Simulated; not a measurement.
## LaSiOs: reading a single point

```yaml
crystal:
  lattice:
    - [6.37596, 0.00589, -0.04272]
    - [0.00589, 6.33436, 0.02170]
    - [-0.04272, 0.02170, 6.52083]
  atoms:
    - { symbol: La, position: [0.13526, 0.15218, 0.12531] }
    - { symbol: La, position: [0.37157, 0.85030, 0.61715] }
    - { symbol: La, position: [0.64989, 0.34429, 0.90395] }
    - { symbol: La, position: [0.85605, 0.63821, 0.33631] }
    - { symbol: Os, position: [0.42469, 0.45475, 0.45056] }
    - { symbol: Os, position: [0.10028, 0.58856, 0.92786] }
    - { symbol: Os, position: [0.90995, 0.06661, 0.60238] }
    - { symbol: Os, position: [0.53184, 0.94765, 0.03590] }
    - { symbol: Si, position: [0.79994, 0.86204, 0.85343] }
    - { symbol: Si, position: [0.61948, 0.16712, 0.34258] }
    - { symbol: Si, position: [0.36962, 0.66830, 0.15217] }
    - { symbol: Si, position: [0.16786, 0.37723, 0.69450] }
```

The numbers come from plane-wave PAW DFT: PBE, collinear spin, 420 eV, 3×3×3 Γ-centred k points, fermi-dirac occupations (width 0.1 eV). Nothing was relaxed.

The state carries no moments; the state need not be the lowest.

(1) What is the formation energy?

(2) Is the cell too large or too small?

(3) What happens at the Fermi level?

(4) Which element gives electrons and which takes them?

(5) Where is the largest force?

Origin: a cell with some sites substituted, so it need not be a known compound. Caveats: the k mesh is coarse if the cell is a metal; atoms or cell far from equilibrium; f levels without a U or exact exchange are poorly placed.

Answers

(1) -0.23 eV an atom against the elements' usual phases (free molecules for gases, crystals otherwise, with no correction for O₂ or N₂), so it is bound against them; other compounds may still compete. Relaxing would lower it.

(2) The pressure is 5.4 GPa (compression positive), so with the atoms held at these fractions the cell would first expand; the forces are large, so a full relaxation may end otherwise. The principal stresses -0.3, 6.1, 10.5 GPa differ, so its shape would change too.

(3) It is a metal, with about 9.6 states/eV a cell as the mean within 0.25 eV of the Fermi level, mostly Os d (36 %), La d (26 %) and Si p (19 %).

(4) Bader charges in e: La +1.33 to +1.42, Si +0.08 to +0.88, Os -2.25 to -1.74. In the mean La gives up most and Os takes most.

(5) The largest is on Si12: 5.60 eV/Å, components (0.07, -4.10, -3.82). It makes 167° with the line to a nearest neighbour, Os6 at 2.08 Å, pointing away from it.

The run behind this (12 atoms in its input) needed 1.8 min on 2 threads (processor not recorded). The program was a development build.
